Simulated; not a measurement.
The guess for TbHgB4 was made by a generator: random cell by space group and Wyckoff sites (Immm, No. 71). Its size is a rough estimate.

```cif
data_structure
_symmetry_space_group_name_H-M 'Immm'
_symmetry_Int_Tables_number 71
_cell_length_a 4.8912
_cell_length_b 5.3352
_cell_length_c 6.8188
_cell_angle_alpha 90.000
_cell_angle_beta 90.000
_cell_angle_gamma 90.000
_cell_volume 177.94
loop_
_atom_site_label
_atom_site_type_symbol
_atom_site_symmetry_multiplicity
_atom_site_Wyckoff_symbol
_atom_site_fract_x
_atom_site_fract_y
_atom_site_fract_z
_atom_site_occupancy
Tb1 Tb 2 d 0.50000 0.00000 0.50000 1
B1 B 8 m 0.81906 0.00000 0.77555 1
Hg1 Hg 2 c 0.00000 0.00000 0.50000 1
```

Theory: DFT PBE, scalar-relativistic, plane waves, PAW, and for the lanthanide a 4f-in-core norm-conserving potential. Cutoff 690 eV, Gaussian smearing, Γ-centred meshes. Cell and atoms relax first on a coarse mesh, the cell is then made exact in the group found at 0.06 to 0.08 Å, and last on a converged mesh; the steps can't lower the symmetry of their start. No spin polarisation.

A guess keeps its type if space group and coordination stay and the shape of the cell changes little (axis ratios within about 15 %, angles within 6°); the volume may change.

Problem. Does it keep its structure type, or change into something else?

Solution. It doesn't keep its type. The symmetry stays Immm (No. 71). The volume per atom shrinks by 14.5 %, from 14.8 to 12.7 Å³. The shortest distance stays 1.77 Å (B–B). Counting neighbours within 15 % of an atom's shortest distance, the start has B 1, Hg 4, Tb 6 and the end B 2, Hg 4, Tb 16. In detail, at the end Tb has 12 B at 2.79 Å, 2 Hg at 2.90 Å and 2 Tb at 3.17 Å; around B lie 2 B at 1.77 Å, 1 B at 2.13 Å, 1 Hg at 2.35 Å and 3 Tb at 2.79 Å; Hg has 4 B at 2.35 Å and 2 Tb at 2.90 Å.

```cif
data_structure
_symmetry_space_group_name_H-M 'P 1'
_symmetry_Int_Tables_number 1
_cell_length_a 5.2908
_cell_length_b 5.2908
_cell_length_c 5.2908
_cell_angle_alpha 145.107
_cell_angle_beta 113.497
_cell_angle_gamma 77.355
_cell_volume 76.03
loop_
_atom_site_label
_atom_site_type_symbol
_atom_site_fract_x
_atom_site_fract_y
_atom_site_fract_z
_atom_site_occupancy
Tb1 Tb 0.00000 0.50000 0.50000 1
B1 B 0.57087 0.75414 0.81673 1
B2 B 0.93741 0.75414 0.18327 1
B3 B 0.42913 0.24586 0.18327 1
B4 B 0.06259 0.24586 0.81673 1
Hg1 Hg 0.50000 0.50000 0.00000 1
```

The last run used a 12×12×12 mesh for its 6-atom cell and Gaussian smearing of 0.10 eV. Spin–orbit coupling, which can matter for Hg, is left out. A structure relaxed within its symmetry needn't be a true minimum. Another cell of the same search, in Immm, lies 102 meV/atom lower, so this cell isn't the stable form at this level.

The lanthanide is trivalent by construction, without f bands, f moments or other valences.

Time and hardware: 3 of the runs behind this (PBE cell relaxation; inputs of 6 atoms) took 46 s to 4.4 min of wall time each, on one thread of AMD EPYC 9R45 (Zen 5). Launch command: `dft run input.yaml --threads 1 --pin off --max-ram 2816MiB --backend cpu --events-out ev --progress --plain --runs-dir out`. The hosts were shared, and the program was a development build.
